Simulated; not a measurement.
A relaxed cell of LaB6 against its rivals

Atoms and cell were relaxed at zero pressure (-0.2 % in volume from the start). The relaxed cell:

```
CELL_PARAMETERS angstrom
4.15202 0.00000 0.00000
0.00000 4.15202 0.00000
0.00000 0.00000 4.15202
ATOMIC_POSITIONS crystal
La 0.00000 0.00000 0.00000
B 0.50000 0.50000 0.19991
B 0.50000 0.50000 0.80009
B 0.19991 0.50000 0.50000
B 0.80009 0.50000 0.50000
B 0.50000 0.19991 0.50000
B 0.50000 0.80009 0.50000
```

Space group Pm-3m (No. 221); conventional cell a = 4.152 Å, b = 4.152 Å, c = 4.152 Å, α = 90.00°, β = 90.00°, γ = 90.00°.

Computed with plane-wave PAW DFT: r2SCAN, 500 eV cutoff, 6×6×6 Γ-centred mesh, methfessel-paxton occupations of width 0.010 eV. Spin: none; no U, no spin-orbit coupling.

Question: Where does it lie against the elements?

Answer: -0.627 eV an atom at 0 K against the elements' lowest computed crystals and the free molecules of gases, with no empirical correction.

Question: Does it lie on the convex hull?

Answer: Among the phases that we computed and relaxed alike, the lowest mixture with other formulas is 29 % B + 71 % LaB₄ (shares of atoms). The cell lies 182 meV an atom below it, so this formula doesn't split. No lower structure of the same formula is in the table beyond the error of 20 meV, so it is stable at this level.

The start was: a known structure type with other elements put in, at an estimated volume. An invented cell need not be a known compound.

Caveats: differences under 20 meV an atom lie within the error of meshes and cutoff; the relaxation keeps the start's symmetry, so a distorted cell may lie lower.

Cost: the run behind this (7 atoms in its input) took 41 s (wall time) on 2 threads of AMD EPYC 7R43 (Zen 3), with a peak memory of 0.62 GiB. The command was `dft run input.yaml --threads 2 --pin off --max-ram 3584MiB --backend cpu --events-out ev --progress --plain --runs-dir out`. The host was shared, so the time is rough. The program was a development build.
